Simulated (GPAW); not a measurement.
Runs of GPAW 26.7.0 on CeN. It takes space group Fm-3m (No. 225, cubic). The conventional cell has a = 5.011 Å, b = 5.011 Å, c = 5.011 Å, α = 90.00°, β = 90.00°, γ = 90.00°. Ce (site symmetry m-3m) has 6 N at 2.51 Å as nearest neighbours. N (site symmetry m-3m) is surrounded by 6 Ce at 2.51 Å. The cell was built by a generator and isn't the measured one.

```csv
level,potentials or basis,spin,U,fixed moment (μB),gap on the mesh (eV),pressure (GPa),moment (μB)
PBE+U,"GPAW PAW data sets (gpaw-data 1.2.1), pw","collinear, zero start",Ce f U = 8 eV,-,none,-0.5,0.00
LDA+U,"the program's PAW data sets (release 1.2.1) made for this functional, pw","collinear, zero start",Ce f U = 4 eV,-,none,(a),0.00
PBE+U,"GPAW PAW data sets (gpaw-data 1.2.1), pw","collinear, zero start",Ce f U = 5 eV,0.0,-,1.0,0.00
PBE+U,"GPAW PAW data sets (gpaw-data 1.2.1), pw","collinear, random start",Ce f U = 8 eV,-,none,-0.5,0.00
LDA+U,"the program's PAW data sets (release 1.2.1) made for this functional, pw","collinear, zero start",Ce f U = 5 eV,-,none,-7.7,0.00
```

Alike in all rows: task single point; cell as given; k mesh 7 × 7 × 7; cutoff (eV) 800; smearing gaussian 0.05 eV.

Fill in the values left out.

(a) -7.2.

Caveats: one-centre terms of the f shell are cut off; the magnetic or orbital state may not be the lowest; spin-orbit coupling is left out, which moves the levels of the heavy elements; the total moment is fixed, so each spin has its own Fermi level (some runs).

A k mesh can miss the band edges, and the runs leave out spin-orbit coupling on Ce.

A gap of «none» marks a metal or a gap under the smearing width.

Wall time of the runs with 2 atoms in the input: LDA+U single point (2 runs), 30 to 33 s each; PBE+U single point (3 runs), 31 to 47 s each. They ran on one thread of Intel Xeon Platinum 8375C (Ice Lake). Each time covers all that its run computed. The hosts were shared with other jobs.
